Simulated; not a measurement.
**Understanding LaP in the zincblende structure from first principles**

The computed numbers are results of r²SCAN, scalar-relativistic (no spin polarisation) in a plane-wave PAW code at 500 eV, Γ-centred 6×6×6 mesh, 0.05 eV Gaussian smearing. The datasets are the program's generated set soft_2.

The start was a prototype's sites filled with these elements. The Crystallography Open Database lists the compound in space group Fm-3m (rock salt), so this is a trial structure.

The relaxed structure (symmetry read at 0.01 Å). Symmetry: F-43m, No. 216, cubic system. The conventional cell has a = 6.633 Å, b = 6.633 Å, c = 6.633 Å, α = 90.00°, β = 90.00°, γ = 90.00°. La (site symmetry -43m) has 4 P at 2.87 Å as nearest neighbours. Around P (site symmetry -43m) lie 4 La at 2.87 Å. (Neighbours are counted to 15 % beyond the shortest distance.)

Problem. Should it be a metal or an insulator?

Solution. Formal charges La³⁺, P³⁻ balance and leave closed shells on every ion, so a band insulator is expected, and the gap is 1.74 eV.

Problem. What kind of gap is it?

Solution. It is direct, 1.74 eV. Within 0.6 eV of the edges the projected states are 74 % P 3p at the top of the valence band and 80 % La 5d at the bottom of the conduction band. The valence edge mixes anion p with metal states, so the bond is partly covalent and the gap isn't a plain transfer from P to La.

Problem. How ionic is it?

Solution. Bader charges against formal ones: La +1.70 (+3), P −1.70 (−3). The cations give up 57 % of the formal charge; Bader charges stay under formal ones because the anions' density reaches into the cations' basins, the more so the higher the formal charge and the softer the anion.

Problem. How stiff is it, in energy terms?

Solution. B0·V0 = 48.4 GPa × 36.48 Å³ = 11.01 eV/atom sets the scale: near the minimum ΔE ≈ ½ B0 V0 x², with x = V/V0 − 1, and a pressure of 0.5 GPa squeezes the volume by about 1 %. At the ends of the curve: x = −4.0 % predicts 8.8 meV/atom and the run gives 9.4; x = +7.0 % predicts 27.0 meV/atom and the run gives 24.3. The lopsidedness is anharmonic: atoms resist being pushed together more than being pulled apart.

Problem. Which Debye temperature follows from the elastic moduli?

Solution. K = 48 GPa and G = 5.6 GPa (Hill). With a density of 3.867 g/cm³ (mean mass 84.9 u, 36.48 Å³/atom), K = 48.4 and G = 5.59 GPa from the unrounded constants, v_l = √((K + 4G/3)/ρ) = 3800 m/s and v_t = √(G/ρ) = 1200 m/s. The mean [(1/v_l³ + 2/v_t³)/3]^(−1/3) is 1370 m/s, and θ_D = (ħ/k_B)(6π²/V)^(1/3) v_m ≈ 123 K, with V the volume an atom.

All results together:

* Volume: 36.48 Å³/atom
* Band gap: 1.74 eV
* Smallest direct gap: 1.74 eV
* Bader charges: La 1.70; P -1.70 e
* f electrons (orthogonalised atomic orbitals): La 0.17
* Formation energy from the elements (0 K, uncorrected): -1.33 eV/atom
* Bulk modulus (Birch–Murnaghan): 48 GPa
* Pressure derivative B0′: 3.6
* Shear modulus (Hill): 5.6 GPa
* Young's modulus: 16.1 GPa
* Poisson's ratio: 0.44
* Elastically stable: yes

Kohn–Sham gaps of semilocal functionals lie under measured ones, often by a third or more. Scalar-relativistic only: spin–orbit splittings of the heavy atoms' levels are missing.

Wall times with 2 atoms in the input, where recorded: r2SCAN single point (6 runs), 2.6 to 17 s each; r2SCAN elastic-constant run, 57 s. They ran on 2 threads of Arm Neoverse V2. Launch command: `dft run input.yaml --threads 2 --pin off --max-ram 2662MiB --backend cpu --events-out ev --progress --plain --runs-dir out`. Each time covers all that its run computed. The hosts were shared, so the times are rough. The program was a development build.
